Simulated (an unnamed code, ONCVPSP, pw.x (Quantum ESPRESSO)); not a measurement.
## Ti: does the ONCV potential hold in the solid?

- Element: Ti (Z = 22)
- Generator: ONCVPSP 4.0.1.1 (patched build)
- Type: optimised norm-conserving Vanderbilt (ONCV)
- Functional: LDA (Perdew-Wang 92)
- Relativity: scalar-relativistic
- Frozen core: [Ne]
- Valence charge: 12
- Reference configuration: 3s2 3p6 3d2 4s2
- Partial waves: 3s+4s: rc 2.00 bohr, ncon 5, nbas 9, qcut 7 1/bohr, 2 projectors; 3p: rc 1.40 bohr, ncon 4, nbas 7, qcut 9.6 1/bohr, 2 projectors, debl 2.6 Ha; 3d: rc 1.85 bohr, ncon 4, nbas 8, qcut 10 1/bohr, 1 projector; f scattering state at 0.12 Ha: rc 1.65 bohr, ncon 4, nbas 8, qcut 6.4 1/bohr, 2 projectors, debl 0.6 Ha
- Local potential: polynomial inside 0.90 bohr (lpopt 5, dvloc0 2 Ha)
- Core correction: Teter function, fcfact 2, rcfact 1.05

Atomic tests: cutoffs needed: 32 Ha and 37 Ha (the cutoffs (Ha) at which the residual kinetic energy of the hardest occupied pseudo-wave falls to 1 and 0.1 mHa per electron); ghost test: no bound ghost flagged; no localised positive-energy state flagged; largest excitation error: +34 meV (all-electron minus pseudo) for 3s2 3p6 3d1 4s0, out of 4 test configurations.

Crystal test: bcc Ti in pw.x 7.5, no spin, 15³ k-points, Fermi–Dirac smearing 0.01 Ry, cutoffs 85/340 Ry. The reference is all-electron LAPW (unnamed code) with the same functional, mesh and smearing; V0 and B0 come from Birch–Murnaghan fits to the pressures at five volumes. Errors are pseudo minus all-electron; Δ is the rms difference of the E(V) curves that follow from these fits, minima aligned, over ±6 % about the mean V0. Mesh and smearing are coarse, so the numbers serve the comparison and aren't converged zero-temperature values; the lattice is a test structure that the element need not adopt.

All-electron: a0 = 3.173 Å (V0 = 15.97 Å³/atom), B0 = 117.6 GPa.

How far does the potential miss the all-electron equation of state?

mean pressure error (GPa): +0.37; a0 (Å): 3.176; a0 error (%): +0.10; B0 error (%): -0.0; Δ (meV/atom): 1.3.

| V (Å³/atom) | P all-electron (GPa) | P pseudo (GPa) |
| --- | --- | --- |
| 15.124 | 6.96 | 7.38 |
| 15.522 | 3.47 | 3.87 |
| 15.920 | 0.34 | 0.71 |
| 16.318 | -2.48 | -2.14 |
| 16.716 | -5.00 | -4.69 |

At the middle volume, how do free energy and pressure move when the wave cutoff is lowered (ecutrho kept at four times it)?

```json
{"cutoff (Ry)": "38", "shift of F (meV/atom)": "+2787.8", "shift of P (GPa)": "-88.10"}
{"cutoff (Ry)": "51", "shift of F (meV/atom)": "+412.0", "shift of P (GPa)": "-22.42"}
{"cutoff (Ry)": "68", "shift of F (meV/atom)": "+16.1", "shift of P (GPa)": "-1.57"}
```

The run at the middle volume (120 k-points, 7 iterations) took about 35 s on one core of a shared host (Neoverse-N1, 64 threads, 124 GiB, load 55).
